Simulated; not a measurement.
# Th2N3 (La2O3 type): response to moved atoms and strain

Aim: move atoms of Th2N3 (La2O3 type) or strain its cell, and read the forces, the stress and the rise in energy.

Computed with an electronic-structure code (DFT PBE with spin–orbit coupling, plane waves, PAW, unless a step's input says otherwise).

### Step 1. The starting structure

The structure is trigonal, space group P-3m1 (No. 164). Conventional cell: a = 3.896 Å, b = 3.896 Å, c = 6.163 Å, α = 90.00°, β = 90.00°, γ = 120.00°. Th (site symmetry 3m) is surrounded by 7 N at 2.35 to 2.72 Å. Around N (site symmetry -3m) lie 6 Th at 2.72 Å. Around N (site symmetry 3m) lie 4 Th at 2.35 to 2.42 Å.

As a file:

```xyz
5
Lattice="3.8959 0.0000 0.0000 -1.9479 3.3739 0.0000 0.0000 0.0000 6.1631" Properties=species:S:1:pos:R:3 pbc="T T T"
Th    0.0000    2.2493    1.5346
Th    1.9479    1.1246    4.6284
N     0.0000    0.0000    0.0000
N     0.0000    2.2493    3.9568
N     1.9479    1.1246    2.2062
```

An earlier run at PBE with spin–orbit coupling left this cell at 16.202 Å³/atom and -0.05 GPa (8×8×6 mesh).

The changes: atom 1 (Th) moved 0.05 Å along z; strain e3 = -0.02, atoms carried along.

### Step 2. Atom 1 (Th) moved 0.05 Å along z

File input.yaml:

```yaml
crystal:
  lattice:
    - [3.895870581, -1.0e-10, 0.0]
    - [-1.9479352904, 3.373922893, 0.0]
    - [0.0, 0.0, 6.1630525575]
  atoms:
    - { symbol: Th, position: [0.3333333333, 0.6666666667, 0.2571191505] }
    - { symbol: Th, position: [0.6666666667, 0.3333333333, 0.7509937123] }
    - { symbol: "N", position: [0.0, 0.0, 0.0] }
    - { symbol: "N", position: [0.3333333333, 0.6666666667, 0.6420205973] }
    - { symbol: "N", position: [0.6666666667, 0.3333333333, 0.3579794027] }
basis:
  ecutwfc: 420
  ecutrho_ratio: 4
kpoints:
  mp_grid: { grid: [8, 8, 6] }
hamiltonian:
  xc: pbe
scf:
  occupations: { method: gaussian, width: 0.05 }
output:
  forces: true
  stress: true
  eigenvalues: true
  populations: true
  hubbard: { sites: [{ species: Th, l: f }] }
magnetization:
  noncollinear: true
  spin_orbit: true
```

The log of the run, cut to the lines that bear on the results:

```text
Warning: RAYON_NUM_THREADS=8 ignored (pool sized by the plan → 8); use --threads N
Th: projections on atomic orbitals take those of the free atom [Xe 4f14 5d10] 5f0 6s2 6p6 6d2 7s2, of charge +0.00 (hamiltonian.pseudopotentials.projection_atoms); the dataset's partial waves leave at most 4.1e-5 of an orbital's norm unspanned inside its sphere
[...]
Pseudopotentials: kind: paw_fr
Pseudopotential: Th, paw_fr, valence charge 12, recommended cutoff 420 eV (normal), Th.paw#standard-fr
Pseudopotential: N, paw_fr, valence charge 5, recommended cutoff 420 eV (normal), N.paw#standard-fr
Functional definition: PBE
[...]
non-collinear run that drives no moment, with spin-orbit: no starting moment large enough to seed its density (crystal.atoms[].spin), no starting occupations that ask for one, no magnetisation constraint and no magnetic field, so the semilocal B_xc is pinned to zero
Crystal: 5 atoms, lattice volume = 81.009 Å³
Basis set: ecut = 420 eV, 1581 PW (Γ), exchange–correlation on 54×54×90 points (8 copies of the dense FFT grid, shifted against one another)
Bands: 50, of which v1, the nominal top of the filled ones, is band 39 counted from 1 (38 counted from 0)
Symmetry: 6 space group operations + 6 with time reversal
Magnetic group: BNS 156.50 (UNI 1280), of the structure as read, at distance tolerance 4.3e-5 Å
k-points: 50 of 384 (time reversal used)
Projection manifold: j_resolved (fully-relativistic pseudo-atomic orbitals)
[...]
  site 4: m = (+0.0000, +0.0000, +0.0000) μB, |m| = 0.0000 μB  (R = 0.96 Å)
Free energy (F): -27772.645616 eV
[...]
E sigma→0 (E₀):  -27772.643296 eV
Entropy (-TS):   -0.004640 eV (-0.928 meV/atom)
Fermi energy:    13.209957 eV
[...]
--- Forces (eV/Å), atoms counted from 1 ---
  atom   1  Th     0.00000000     0.00000000    -0.74622634
  atom   2  Th    -0.00000000    -0.00000000     0.52975071
  atom   3  N      0.00000000     0.00000000    -0.01518080
  atom   4  N     -0.00000000     0.00000000     0.02498946
  atom   5  N      0.00000000    -0.00000000     0.20667948
[...]
--- Stress (GPa, compression-positive) ---
        0.917557      -0.000000       0.000000
       -0.000000       0.917557       0.000000
       -0.000000       0.000000       1.037069
  P = ⅓ Tr σ = 0.9574 GPa (9.574 kbar)
--- Band table (eV; the first three rows and the last of 50) ---
[...]
--- Löwdin populations: 5 sites ---
  site symbol       q [e]
     0     Th     11.2247
     1     Th     11.2095
     2      N      5.6180
     3      N      5.4299
     4      N      5.4264
  spilling = 0.002345 (of n_electrons = 39.000000)
--- Occupation matrices: 2 shells (Löwdin-built; ε = 2.00e-2, provisional) ---
  Th0 f_5F: site group C3v (3m)
  Th0 f_5F spinor Tr n = 0.7308  λ = 0.038 0.038 0.041 0.041 0.041 0.041 0.048 0.048 0.052 0.052 0.052 0.052 0.094 0.094  [12× xz2 0.17 E1/2(0.67) | 2× y(3x2-y2) 0.50 E1/2(1.00)]
  Th1 f_5F: site group C3v (3m)
  Th1 f_5F spinor Tr n = 0.7240  λ = 0.034 0.034 0.039 0.039 0.039 0.039 0.047 0.047 0.052 0.052 0.054 0.054 0.097 0.097  [12× xz2 0.17 E1/2(0.67) | 2× y(3x2-y2) 0.52 E1/2(1.00)]
  Tr n, λ and their labels are of the run-group-symmetrised matrices; stabiliser: 12 of 12 elements of G0×{1,Θ} (closed), max defect 6.0e-16 at τ = 4.2e-3
```

It took 13 s on 8 threads of an x86-64 CPU, shared host; peak memory 1.4 GiB.

Result: volume 16.202 Å³/atom, pressure 0.96 GPa, no gap.

Forces on the atoms, as numbers:

| atom | x (eV/Å) | y (eV/Å) | z (eV/Å) |
| --- | --- | --- | --- |
| Th1 | 0.000 | 0.000 | -0.746 |
| Th2 | 0.000 | 0.000 | 0.530 |
| N3 | 0.000 | 0.000 | -0.015 |
| N4 | 0.000 | 0.000 | 0.025 |
| N5 | 0.000 | 0.000 | 0.207 |

### Step 3. Strain e3 = -0.02, atoms carried along

input.yaml: that of step 2 with these lines changed.

```diff
@@ -4,5 +4,5 @@
     - [-1.9479352904, 3.373922893, 0.0]
-    - [0.0, 0.0, 6.1630525575]
+    - [0.0, 0.0, 6.0397915064]
   atoms:
-    - { symbol: Th, position: [0.3333333333, 0.6666666667, 0.2571191505] }
+    - { symbol: Th, position: [0.3333333333, 0.6666666667, 0.2490062877] }
     - { symbol: Th, position: [0.6666666667, 0.3333333333, 0.7509937123] }
```

The log of the run:

```text
Warning: RAYON_NUM_THREADS=8 ignored (pool sized by the plan → 8); use --threads N
Th: projections on atomic orbitals take those of the free atom [Xe 4f14 5d10] 5f0 6s2 6p6 6d2 7s2, of charge +0.00 (hamiltonian.pseudopotentials.projection_atoms); the dataset's partial waves leave at most 4.1e-5 of an orbital's norm unspanned inside its sphere
Engine: dft, x86_64-unknown-linux-gnu
[... 4 set-up lines as earlier in the session ...]
  parameter kappa = 0.804
  parameter beta = 0.06672455060314922
  exchange = pbe_x(kappa = kappa, mu = beta*pi^2/3)
  correlation = pbe_c(beta = beta)
non-collinear run that drives no moment, with spin-orbit: no starting moment large enough to seed its density (crystal.atoms[].spin), no starting occupations that ask for one, no magnetisation constraint and no magnetic field, so the semilocal B_xc is pinned to zero
Crystal: 5 atoms, lattice volume = 79.389 Å³
Basis set: ecut = 420 eV, 1533 PW (Γ), exchange–correlation on 54×54×90 points (8 copies of the dense FFT grid, shifted against one another)
Bands: 50, of which v1, the nominal top of the filled ones, is band 39 counted from 1 (38 counted from 0)
Symmetry: 12 space group operations + 12 with time reversal
Magnetic group: BNS 164.86 (UNI 1316), of the structure as read, at distance tolerance 4.3e-5 Å
k-points: 50 of 384
Projection manifold: j_resolved (fully-relativistic pseudo-atomic orbitals)
Non-local potential: Th, projectors of the file, l = 0: 3, l = 1: 4, l = 2: 4, l = 3: 6
Non-local potential: N, projectors of the file, l = 0: 2, l = 1: 4, l = 2: 2
PAW form: soft (Blöchl's): semilocal exchange-correlation on the pseudo side does not see the compensation charge
PAW one-centre angular grid: Th, 590 points (default); XC on 64 Gauss nodes
PAW one-centre angular grid: N, 110 points (default); XC on 64 Gauss nodes
Initial density: superposition of atomic densities (chi_scale 0.1, normalization cell, long waves kept (reshape's long-wave potential 0.02 eV rms))
Initial wavefunctions: pseudopotential atomic-orbital guess
Functional: x = pbe(κ = 0.804, μ = 0.2195149727645171), c = pbe(β = 0.06672455060314922)
SCF iter   1: F=—  HF=-27773.574626 eV  |F-HF|=—  |Δ(HF+E_count)|=         —  Δρ=6.72e-2  dr2=5.51e0  dr2_m=0.00e0 (ungated)  ethr=3.10e-3  |M|=0.00e0 ∫|m|=0.00e0 μB  |m|>n=0.0e0 m-floor=0.0e0 τ_xc=0.0e0  β_m=0.30  ⟨swp⟩=4.8  Hψ=6723  notcnv=0
preconditioner: auto → Kerker (q_TF=auto, 2.423 Å⁻¹)  [metal: Δε(μ)=0.006 eV  Ē_g=12.240 eV  σ=0.050 eV  W_gap=0.07  n_scr=22 (ndim 8)  ℏωp=24.7 eV  f_vac=0.000  D(μ)=6.25/eV (n_scr^D=72)]
spin=Noncollinear: Kerker preconditioning applied to the charge; magnetization (m_x, m_y, m_z) channels mix plain (no charge-response kernel on spin).
SCF iter   2: F=—  HF=-27772.857246 eV  |F-HF|=—  |Δ(HF+E_count)|=   7.17e-1  Δρ=3.51e-2  dr2=1.33e0  dr2_m=0.00e0 (ungated)  ethr=3.10e-3  |M|=0.00e0 ∫|m|=0.00e0 μB  |m|>n=0.0e0 m-floor=0.0e0 τ_xc=0.0e0  β_m=0.41  ⟨swp⟩=2.0  Hψ=2139  notcnv=0  defer=190
preconditioner: auto → Resta (q_TF=auto, 2.423 Å⁻¹)  ε∞=5.2  [insulator: Δε(μ)=0.063 eV  Ē_g=12.037 eV  σ=0.050 eV  W_gap=0.62  n_scr=22 (ndim 8)  ℏωp=24.7 eV  f_vac=0.000  D(μ)=3.21/eV (n_scr^D=22)  ε∞_Penn≈5.2]
spin=Noncollinear: Resta preconditioning applied to the charge; magnetization (m_x, m_y, m_z) channels mix plain (no charge-response kernel on spin).
SCF iter   3: F=—  HF=-27772.680942 eV  |F-HF|=—  |Δ(HF+E_count)|=   1.76e-1  Δρ=2.13e-2  dr2=4.13e-1  dr2_m=0.00e0 (ungated)  ethr=3.10e-3  |M|=0.00e0 ∫|m|=0.00e0 μB  |m|>n=0.0e0 m-floor=0.0e0 τ_xc=0.0e0  β_m=0.52  ⟨swp⟩=2.0  Hψ=1572  notcnv=0  defer=190
SCF iter   4: F=—  HF=-27772.646171 eV  |F-HF|=—  |Δ(HF+E_count)|=   3.48e-2  Δρ=1.01e-2  dr2=1.20e-1  dr2_m=0.00e0 (ungated)  ethr=1.06e-3  |M|=0.00e0 ∫|m|=0.00e0 μB  |m|>n=0.0e0 m-floor=0.0e0 τ_xc=0.0e0  β_m=0.53  ⟨swp⟩=2.2  Hψ=1532  notcnv=0  defer=200
SCF iter   5: F=—  HF=-27772.637469 eV  |F-HF|=—  |Δ(HF+E_count)|=   8.70e-3  Δρ=2.40e-3  dr2=4.38e-3  dr2_m=0.00e0 (ungated)  ethr=3.07e-4  |M|=0.00e0 ∫|m|=0.00e0 μB  |m|>n=0.0e0 m-floor=0.0e0 τ_xc=0.0e0  β_m=0.76  ⟨swp⟩=2.4  Hψ=1902  notcnv=0  defer=212
SCF iter   6: F=—  HF=-27772.640856 eV  |F-HF|=—  |Δ(HF+E_count)|=   3.39e-3  Δρ=6.75e-4  dr2=2.71e-4  dr2_m=0.00e0 (ungated)  ethr=1.12e-5  |M|=0.00e0 ∫|m|=0.00e0 μB  |m|>n=0.0e0 m-floor=0.0e0 τ_xc=0.0e0  β_m=0.83  ⟨swp⟩=2.6  Hψ=2089  notcnv=0  defer=216
SCF iter   7: F=—  HF=-27772.641091 eV  |F-HF|=—  |Δ(HF+E_count)|=   2.36e-4  Δρ=1.46e-4  dr2=1.56e-5  dr2_m=0.00e0 (ungated)  ethr=6.94e-7  |M|=0.00e0 ∫|m|=0.00e0 μB  |m|>n=0.0e0 m-floor=0.0e0 τ_xc=0.0e0  β_m=0.91  ⟨swp⟩=2.1  Hψ=1709  notcnv=0  defer=216
SCF iter   8: F=—  HF=-27772.641117 eV  |F-HF|=—  |Δ(HF+E_count)|=   2.53e-5  Δρ=3.13e-5  dr2=7.60e-7  dr2_m=0.00e0 (ungated)  ethr=4.01e-8  |M|=0.00e0 ∫|m|=0.00e0 μB  |m|>n=0.0e0 m-floor=0.0e0 τ_xc=0.0e0  β_m=0.96  ⟨swp⟩=2.3  Hψ=1973  notcnv=0  defer=216
SCF iter   9: F=-27772.641118 eV  HF=-27772.641118 eV  |F-HF|=1.09e-8  |Δ(HF+E_count)|=   1.00e-6  Δρ=5.80e-6  dr2=2.49e-8  dr2_m=0.00e0 (ungated)  ethr=2.56e-10  |M|=0.00e0 ∫|m|=0.00e0 μB  |m|>n=0.0e0 m-floor=0.0e0 τ_xc=0.0e0  ⟨swp⟩=17.5  Hψ=6713  notcnv=0
SCF 1 converged in 9 iterations: F = -27772.641118 eV  dr2 = 2.49e-8
SCF converged after 9 iterations
Magnetization: |M| = 0.0000 μB,  M = (+0.0000, +0.0000, +0.0000) μB
Absolute magnetization: 0.0000 μB (∫|m|)
  site 0: m = (+0.0000, +0.0000, +0.0000) μB, |m| = 0.0000 μB  (R = 0.97 Å)
  site 1: m = (+0.0000, +0.0000, +0.0000) μB, |m| = 0.0000 μB  (R = 0.97 Å)
  site 2: m = (+0.0000, +0.0000, +0.0000) μB, |m| = 0.0000 μB  (R = 1.12 Å)
  site 3: m = (+0.0000, +0.0000, +0.0000) μB, |m| = 0.0000 μB  (R = 0.97 Å)
  site 4: m = (+0.0000, +0.0000, +0.0000) μB, |m| = 0.0000 μB  (R = 0.97 Å)
Free energy (F): -27772.641118 eV
Harris-Foulkes:  -27772.641118 eV  (|F-HF|=1.09e-8)
Internal energy: -27772.637360 eV  (E = F + TS)
E sigma→0 (E₀):  -27772.639239 eV
Entropy (-TS):   -0.003758 eV (-0.752 meV/atom)
Fermi energy:    13.550492 eV
--- Per-component energies (eV) ---
  E_band       = 85.989915
  E_kinetic    = 851.555100
  E_local      = -1115.409792  (includes V_loc(G=0)·N_el)
  E_nonlocal   = 450.408680
  E_hartree    = 318.894905
  E_xc         = -963.622291
  E_vxc        = -588.731778  (∫ρ·V_xc dr)
  E_paw        = -24615.858990  (= ΣΔE_a)
  E_vpaw       = -149.622256  (= ΣTr[D̂ρ^β])
  E_aug_tail   = 0.000274  (compensation charges beyond the density's cutoff)
  E_ewald      = -2698.605245
  E_smearing   = -0.003758  (= −TS)
  E_closure    = 0.000000  (closes the sum)
  Σ components = -27772.641118   (vs F -27772.641118, Δ=0.00e0)
--- Forces (eV/Å), atoms counted from 1 ---
  atom   1  Th     0.00000000     0.00000000    -0.22930843
  atom   2  Th    -0.00000000     0.00000000     0.22930843
  atom   3  N     -0.00000000     0.00000000     0.00000000
  atom   4  N     -0.00000000     0.00000000     0.08508329
  atom   5  N      0.00000000    -0.00000000    -0.08508329
  max |Σ_I F_I| component: 4.16e-17 eV/Å
--- Stress (GPa, compression-positive) ---
        2.257520      -0.000000      -0.000000
       -0.000000       2.257520       0.000000
       -0.000000       0.000000       4.724197
  P = ⅓ Tr σ = 3.0797 GPa (30.797 kbar)
--- Band table (eV; the first three rows and the last of 50) ---
  k-point 0: bands = ["-23.5590", "-23.5590", "-23.3965", "-23.3965", "-7.6022", "-7.6022", "-7.0435", "-7.0435", "-1.9899", "-1.9899", "0.2243", "0.2243", "0.6350", "0.6350", "0.7407", "0.7407", "0.7459", "0.7459", "0.9854", "0.9854", "3.7783", "3.7783", "10.4392", "10.4392", "10.5453", "10.5453", "10.6005", "10.6005", "10.9292", "10.9292", "11.1170", "11.1170", "11.2532", "11.2532", "12.7759", "12.7759", "12.9057", "12.9057", "13.4416", "13.4416", "16.2819", "16.2819", "16.6293", "16.6293", "16.6606", "16.6606", "17.9151", "17.9151", "18.3203", "18.3203"]
  k-point 1: bands = ["-23.5485", "-23.5485", "-23.4075", "-23.4075", "-7.5668", "-7.5668", "-7.0785", "-7.0785", "-1.9305", "-1.9305", "0.0515", "0.0515", "0.2461", "0.2461", "0.6118", "0.6118", "1.0038", "1.0038", "1.4851", "1.4851", "3.6691", "3.6691", "10.2916", "10.2916", "10.3275", "10.3275", "10.6622", "10.6622", "10.9954", "10.9954", "11.0123", "11.0123", "11.5982", "11.5982", "12.8015", "12.8015", "12.9706", "12.9706", "13.2347", "13.2347", "16.3405", "16.3405", "16.7022", "16.7022", "16.7231", "16.7231", "17.9684", "17.9684", "18.1052", "18.1052"]
  k-point 2: bands = ["-23.5197", "-23.5197", "-23.4372", "-23.4372", "-7.4730", "-7.4730", "-7.1714", "-7.1714", "-1.7752", "-1.7752", "-0.5066", "-0.5066", "0.3012", "0.3012", "0.5538", "0.5538", "1.0415", "1.0415", "2.2028", "2.2028", "3.3528", "3.3528", "10.0796", "10.0796", "10.1727", "10.1727", "10.5121", "10.5121", "11.1035", "11.1035", "11.1296", "11.1296", "11.9294", "11.9294", "12.7113", "12.7113", "12.9114", "12.9114", "13.1148", "13.1148", "16.5639", "16.5639", "16.8407", "16.8407", "16.8488", "16.8488", "17.7435", "17.7435", "18.2985", "18.2985"]
  k-point 49: bands = ["-23.3944", "-23.3944", "-23.3919", "-23.3919", "-7.7381", "-7.7381", "-7.5510", "-7.5510", "-2.7094", "-2.7094", "-1.5179", "-1.5179", "-0.9370", "-0.9370", "-0.0978", "-0.0978", "2.3962", "2.3962", "3.2175", "3.2175", "4.1225", "4.1225", "9.9346", "9.9346", "10.6518", "10.6518", "11.3045", "11.3045", "11.6443", "11.6443", "12.0629", "12.0629", "12.5084", "12.5084", "13.0732", "13.0732", "13.6218", "13.6218", "13.8542", "13.8542", "16.6724", "16.6724", "17.0839", "17.0839", "17.4820", "17.4820", "17.6177", "17.6177", "18.1312", "18.1312"]
--- Löwdin populations: 5 sites ---
  site symbol       q [e]
     0     Th     11.2337
     1     Th     11.2337
     2      N      5.6013
     3      N      5.4202
     4      N      5.4202
  spilling = 0.002330 (of n_electrons = 39.000000)
--- Occupation matrices: 2 shells (Löwdin-built; ε = 2.00e-2, provisional) ---
  Th0 f_5F: site group C3v (3m)
  Th0 f_5F spinor Tr n = 0.7413  λ = 0.037 0.037 0.041 0.041 0.041 0.041 0.047 0.047 0.052 0.052 0.054 0.054 0.098 0.098  [12× xz2 0.17 E1/2(0.67) | 2× y(3x2-y2) 0.50 E1/2(1.00)]
  Th1 f_5F: site group C3v (3m)
  Th1 f_5F spinor Tr n = 0.7413  λ = 0.037 0.037 0.041 0.041 0.041 0.041 0.047 0.047 0.052 0.052 0.054 0.054 0.098 0.098  [12× xz2 0.17 E1/2(0.67) | 2× y(3x2-y2) 0.50 E1/2(1.00)]
  Tr n, λ and their labels are of the run-group-symmetrised matrices; stabiliser: 24 of 24 elements of G0×{1,Θ} (closed), max defect 6.3e-16 at τ = 4.2e-3
```

Wall time 9.7 s (8 threads of an x86-64 CPU, shared host); peak memory 1.1 GiB.

In short: volume 15.878 Å³/atom, pressure 3.08 GPa, a metal on this mesh.

Forces on the atoms, as numbers:

| atom | x (eV/Å) | y (eV/Å) | z (eV/Å) |
| --- | --- | --- | --- |
| Th1 | 0.000 | 0.000 | -0.229 |
| Th2 | 0.000 | 0.000 | 0.229 |
| N4 | 0.000 | 0.000 | 0.085 |
| N5 | 0.000 | 0.000 | -0.085 |

### Step 4. Results

| change | change of free energy (meV/atom) | largest force (eV/Å) | largest change of stress (GPa) |
| --- | --- | --- | --- |
| atom 1 (Th) moved 0.05 Å along z | 3.68 | 0.746 | 1.08 |
| strain e3 = -0.02, atoms carried along | 4.58 | 0.229 | 4.77 |

Moving atom 1 by 0.05 Å meets a restoring force of 0.746 eV/Å along the move, a force constant of about 14.9 eV/Å². The strain e3 = -0.02 changes that stress component by +4.77 GPa (compression positive), a ratio of 239 GPa; that is a secant over a finite strain with the atoms carried along, not the elastic constant. No change lowers the energy by more than 0.5 meV/atom; other distortions weren't tried.
